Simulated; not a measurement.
The calculation used DFT PBE, scalar-relativistic, plane waves, PAW. Settings: cutoff 420 eV, Γ-centred meshes spaced at most about 0.3 Å⁻¹, and about 0.25 Å⁻¹ or finer for metals (2π included), Gaussian smearing. No spin polarisation.

These are static total energies at zero pressure.

Compare these two cells of BIr₃Pd, each relaxed at this level.

1.

```
CELL_PARAMETERS angstrom
4.10441 0.00000 0.00000
0.00000 4.10441 0.00000
0.00000 0.00000 4.10441
ATOMIC_POSITIONS crystal
B 0.50000 0.50000 0.50000
Pd 0.00000 0.00000 0.00000
Ir 0.00000 0.50000 0.50000
Ir 0.50000 0.50000 0.00000
Ir 0.50000 0.00000 0.50000
```

2.

```
CELL_PARAMETERS angstrom
4.93321 0.00000 0.00000
-2.46661 4.27229 0.00000
0.00000 0.00000 4.09698
ATOMIC_POSITIONS crystal
B 0.00000 0.00000 0.50000
Pd 0.00000 0.00000 0.00000
Ir 0.50000 0.00000 0.50000
Ir 0.00000 0.50000 0.50000
Ir 0.50000 0.50000 0.50000
```

Task: Which is lower in energy, and by how much?

Result: Cell 1 is lower, by 0.75 eV/atom. Cell 1 has the antiperovskite type, space group Pm-3m (No. 221), 13.8 Å³/atom and no gap on its mesh; cell 2 has space group P6/mmm (No. 191), 17.3 Å³/atom and no gap. Counting Ir or Pd atoms around B (for each partner element, those within 1.25 times its shortest distance or 1.15 times the sum of covalent radii, where it is the nearest in units of that sum or under 1.3; a plus sign parts groups by distance over the sum of covalent radii), cell 1 has B 6 and cell 2 has B 2+6. The denser one is the lower, and pressure would at first widen the difference. Even the lower one lies +0.25 eV/atom against the reference forms of the elements (uncorrected), so neither is stable at this level. Both come from invented guesses. The lowest form computed isn't among them: it has space group P4/mmm (No. 123), 13.5 Å³/atom and lies 102 meV/atom below the best shown.

Spin–orbit coupling, which can matter for Ir, is left out. Cells relaxed within their symmetry can be saddle points. Some structure types and database cells were kept out of the candidates from the start, so a known form may be missing.
